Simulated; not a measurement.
## Structures of Ba$_{3}$Fe: which is lowest?

Plane-wave DFT with scalar-relativistic PAW potentials, cutoff 420 eV, Γ-centred meshes chosen by cell and gap, Gaussian smearing with energies taken to zero width. Every cell was relaxed (cell and atoms) in a run of its own, within the symmetry of its start. Functional: PBE.

Relaxed structures (starts from databases or built by putting these elements on another compound's sites):
A. Pm-3n, 8 atoms in the computed cell, a = 7.106 Å; sites (symmetry × multiplicity) Ba -4m.2 × 6, Fe m-3. × 2; start: built
B. P6/mmm, 4 atoms in the computed cell, a = 6.193 Å, c = 6.041 Å; sites (symmetry × multiplicity) Ba -6m2 × 2 + 6/mmm × 1, Fe 6/mmm × 1; start: built
C. Pm-3m, 4 atoms in the computed cell, a = 5.568 Å; sites (symmetry × multiplicity) Ba 4/mm.m × 3, Fe m-3m × 1; start: built

Q: Rank them by energy. Could pressure change the order?

A:
| structure | group | E − E(lowest) (meV/atom) | V (Å³/atom) | gap on mesh (eV) |
| --- | --- | --- | --- | --- |
| B | P6/mmm | 0.0 | 50.16 | 0.00 |
| C | Pm-3m | 72 | 43.14 | 0.00 |
| A | Pm-3n | 121 | 44.86 | 0.00 |

B is lowest, 72 meV/atom under C. C is denser by 7.01 Å³/atom, so pressure favours it: ΔE/ΔV, with ΔE in eV and 1 eV/Å³ = 160.2 GPa, gives about 1.7 GPa for equal enthalpy if both cells were rigid, a rough figure since the two compress differently. Other structures may lie lower than all of these, and vibrations aren't counted.

Spin-orbit coupling is left out, which matters for the bands of heavy elements. Only parallel moments were tried here. Magnetic cells started from one order each; another order can shift an energy by tens of meV per atom.

Cost: 3 timed runs behind this (PBE cell relaxation; inputs of 4 to 8 atoms) took 2.6 to 11 min of wall time each, on one thread of Arm Neoverse V2 or Intel Xeon Platinum 8259CL (Skylake/Cascade Lake). Launch command: `dft run input.yaml --threads 1 --pin off --max-ram 2560MiB --backend cpu --events-out ev --progress --plain --runs-dir out`. The hosts were shared, and the program was a development build.
